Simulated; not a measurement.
## YP (CsCl-type structure)

Method: PBE, scalar-relativistic; no spin polarisation; PAW, 420 eV, 10×10×10 k-mesh, Gaussian smearing of 0.05 eV. The datasets are the program's generated set soft_2.

```
Y P
1.0
     3.47330    0.00000    0.00000
     0.00000    3.47330    0.00000
     0.00000    0.00000    3.47330
Y P
1 1
Direct
  0.00000 0.00000 0.00000
  0.50000 0.50000 0.50000
```

This is a trial structure; measured cells of the compound in the Crystallography Open Database are in space group Fm-3m (rock salt).

The cell above was scaled in volume, its shape and atoms being fixed by the lattice's symmetry. Energies are counted from the cell above.

The cell is relaxed to zero pressure at this level.

| V (Å³/atom) | ΔE (meV/atom) | P from the stress (GPa) |
| --- | --- | --- |
| 19.798 | 18.33 | 5.43 |
| 20.113 | 9.36 | 3.78 |
| 20.532 | 2.19 | 1.78 |
| 20.951 | 0.00 | -0.04 |
| 21.370 | 2.31 | -1.68 |
| 21.789 | 8.70 | -3.17 |
| 22.417 | 25.10 | -5.14 |
| 23.046 | 48.69 | -6.84 |

**Question.** Do the energies and the pressures agree? Compare −ΔE/ΔV between neighbouring points (1 meV/Å³ = 0.1602 GPa) with the mean of their pressures.

**Answer.** 
```csv
interval (Å³/atom),−ΔE/ΔV (GPa),mean P (GPa)
19.80 to 20.11,4.6,4.6
20.11 to 20.53,2.7,2.8
20.53 to 20.95,0.8,0.9
20.95 to 21.37,-0.9,-0.9
21.37 to 21.79,-2.4,-2.4
21.79 to 22.42,-4.2,-4.2
22.42 to 23.05,-6.0,-6.0
```
They differ by 0.04 GPa at most.

**Question.** What do the two routes give for V0, B0 and B0′?

**Answer.** A third-order Birch–Murnaghan fit of the energies: V0 = 20.94 Å³/atom, B0 = 86 GPa, B0′ = 4.0. A polynomial of P in ln V, with B = −dP/d ln V at P = 0: V0 = 20.94 Å³/atom, B0 = 87 GPa, B0′ = 4.0.

B0·V0 = 86.3 GPa × 20.94 Å³ = 11.27 eV/atom sets the scale: near the minimum ΔE ≈ ½ B0 V0 x², with x = V/V0 − 1, and a pressure of 0.9 GPa squeezes the volume by about 1 %. At the ends of the curve: x = −5.4 % predicts 16.7 meV/atom and the run gives 18.3; x = +10.1 % predicts 57.1 meV/atom and the run gives 48.7. The lopsidedness is anharmonic: atoms resist being pushed together more than being pulled apart.

A displaced or strained copy of the relaxed cell lay 4.0 meV/atom lower, so the structure isn't a true minimum at this level, unless the mesh, which matters in a metal, makes it so.

Timing: 9 of the runs behind this (PBE single point; inputs of 2 atoms) needed 0.82 to 6.3 s of wall time each (median 0.85 s), on 2 threads of Arm Neoverse V2. Launch command: `dft run input.yaml --threads 2 --pin off --max-ram 2662MiB --backend cpu --events-out ev --progress --plain --runs-dir out`. The hosts were shared, and the program was a development build.
